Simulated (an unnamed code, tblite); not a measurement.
# Zn$_{2}$CdO$_{3}$ with GFN2-xTB from a Python script

These are simulated results from tblite 0.8.0, not measurements. The cell was built from a prototype and was relaxed with r2SCAN in plane waves (unnamed code). It may be hypothetical. All runs are without spin polarisation.

The symmetry is I4/mmm (No. 139, tetragonal); a = 3.166 Å, c = 13.137 Å in the conventional setting, 10.97 Å³ an atom. Cd is surrounded by 6 O at 2.24–2.30 Å; O is surrounded by 5 Zn at 2.03–2.24 Å and 1 Cd at 2.30 Å; Zn is surrounded by 6 O at 2.03–2.24 Å; O is surrounded by 4 Cd at 2.24 Å and 2 Zn at 2.24 Å.

tblite solves periodic systems at the zone centre alone, so the script builds a cluster of 3×3×1 conventional cells (108 atoms), which folds in a coarse mesh of k points.

run.py reads:

```python
import json
from ase import Atoms
from ase.build import make_supercell
from ase.units import Bohr, GPa, Hartree
from tblite.interface import Calculator

atoms = Atoms(['Cd', 'O', 'Zn', 'O', 'Zn', 'O'],
              cell=[[-1.58302398, 1.58302398, 6.56861294], [1.58302398, -1.58302398, 6.56861294], [1.58302398, 1.58302398, -6.56861294]],
              scaled_positions=[[0.0, 0.0, 0.0], [0.825171797, 0.825171797, 0.0], [0.329254382, 0.329254382, 0.0], [0.174828203, 0.174828203, 0.0], [0.670745618, 0.670745618, 0.0], [0.5, 0.5, 0.0]],
              pbc=True)
cluster = make_supercell(atoms, [[0, 3, 3], [3, 0, 3], [1, 1, 0]])
calc = Calculator('GFN2-xTB', cluster.numbers, cluster.positions / Bohr, lattice=cluster.cell[:] / Bohr, periodic=cluster.pbc)
calc.set('temperature', 0.02 / Hartree)
calc.set('max-iter', 150)
res = calc.singlepoint()
levels = res.get('orbital-energies') * Hartree
nv = round(res.get('orbital-occupations').sum() / 2)
cells = len(cluster) // len(atoms)
out = {'energy_per_cell': res.get('energy') * Hartree / cells, 'homo': levels[nv - 1], 'lumo': levels[nv],
       'stress': (-res.get('virial') * Hartree / cluster.get_volume() / GPa).tolist(), 'charges': res.get('charges')[:len(atoms)].tolist(), 'electrons': 2 * nv / cells}
json.dump(out, open('results.json', 'w'))
for key, value in out.items():
    print(key, value)
```

Command: `python run.py`.

What it printed:

```
------------------------------------------------------------
  cycle        total energy    energy error   density error
------------------------------------------------------------
      1     -224.0557797445  -2.2435659E+02   7.1679218E-01
      2     -245.5714891114  -2.1515709E+01   6.9373943E-01
      3     -253.9018678314  -8.3303787E+00   2.2756910E-01
      4     -255.1493917443  -1.2475239E+00   4.4260632E-02
      5     -255.1180688358   3.1322908E-02   9.6201505E-02
      6     -255.4571197798  -3.3905094E-01   3.8100058E-02
      7     -255.4515841938   5.5355860E-03   1.7496289E-02
      8     -255.3244933745   1.2709082E-01   2.4951028E-02
      9     -255.3394049667  -1.4911592E-02   2.5990665E-02
     10     -255.3328808267   6.5241400E-03   2.2068612E-02
     11     -255.3195789479   1.3301879E-02   2.2232791E-02
     12     -255.3545020794  -3.4923132E-02   1.8519798E-02
     13     -255.4530535953  -9.8551516E-02   9.6815047E-03
     14     -255.4684763380  -1.5422743E-02   7.7470606E-03
     15     -255.4725479886  -4.0716506E-03   7.0103605E-03
     16     -255.4807664179  -8.2184293E-03   4.8495830E-03
     17     -255.4866702997  -5.9038818E-03   2.9934438E-03
     18     -255.4886722368  -2.0019371E-03   2.2009355E-03
     19     -255.4889472451  -2.7500830E-04   1.5341568E-03
     20     -255.4892449792  -2.9773408E-04   8.4114657E-04
     21     -255.4891848241   6.0155107E-05   8.8925414E-04
     22     -255.4892077245  -2.2900411E-05   8.4350054E-04
     23     -255.4888148682   3.9285629E-04   1.1537188E-03
     24     -255.4891799918  -3.6512361E-04   1.2076784E-03
     25     -255.4875502619   1.6297299E-03   1.8083749E-03
     26     -255.4890489926  -1.4987307E-03   6.5880100E-04
     27     -255.4892787060  -2.2971335E-04   1.0353557E-04
     28     -255.4892784203   2.8564477E-07   1.1661070E-04
     29     -255.4892770780   1.3422807E-06   9.7765230E-05
     30     -255.4892807797  -3.7016945E-06   3.9034077E-05
     31     -255.4892807916  -1.1841990E-08   3.8323341E-05
     32     -255.4892807697   2.1884944E-08   3.3769927E-05
     33     -255.4892776337   3.1360048E-06   7.9953387E-05
     34     -255.4892793685  -1.7348587E-06   5.5610889E-05
     35     -255.4892807777  -1.4091746E-06   2.4818817E-05
     36     -255.4892809420  -1.6427637E-07   1.2364676E-05
------------------------------------------------------------

energy_per_cell -386.23430271114717
homo -13.040184436894553
lumo -13.040184328668488
stress [[-13.622448201084985, 2.079408954685085e-07, 1.543697462551808e-06], [2.0794089555685204e-07, -13.622448203464335, 1.5436976705904012e-06], [1.543697462552967e-06, 1.5436976705842547e-06, -14.836905401938635]]
charges [0.5271067427752825, -0.5106834755838674, 0.5091222759259827, -0.5106802166832161, 0.5091186783507883, -0.5239698841821712]
electrons 24.0
```

The cycle table is in hartree for the whole cluster, and the lines after it are in eV (the energy for one cell). The printed stress is in GPa and positive in compression, and the pressure is its mean diagonal.

GFN2-xTB gives no gap at the points read. On the same cell, plane-wave PBE (unnamed code, 12×12×12 k points and the special points) gives no gap (an overlap of 0.04 eV at the points read) and r2SCAN a gap of 0.51 eV; on shared hosts these took about 26 and 67 core-seconds on the 6-atom cell. Semilocal gaps usually lie below measured ones.

The same script was run on cells scaled at fixed shape and fractional coordinates:

```tsv
volume (Å³/atom)	energy (meV/atom)	pressure (GPa, positive in compression)	gap (eV)
9.66	-79.7	-4.47	0.00
10.32	-49.8	-10.01	0.00
10.97	0.0	-14.03	0.00
11.63	64.3	-17.16	0.00
12.29	139.2	-19.18	0.00
```

The minimum lies beyond the smallest of these volumes.

xTB was fitted mostly to molecules, and a small cluster samples few k points, so gaps, pressures and kinks along a curve can be far from a solid's.

Spin-orbit coupling is left out.
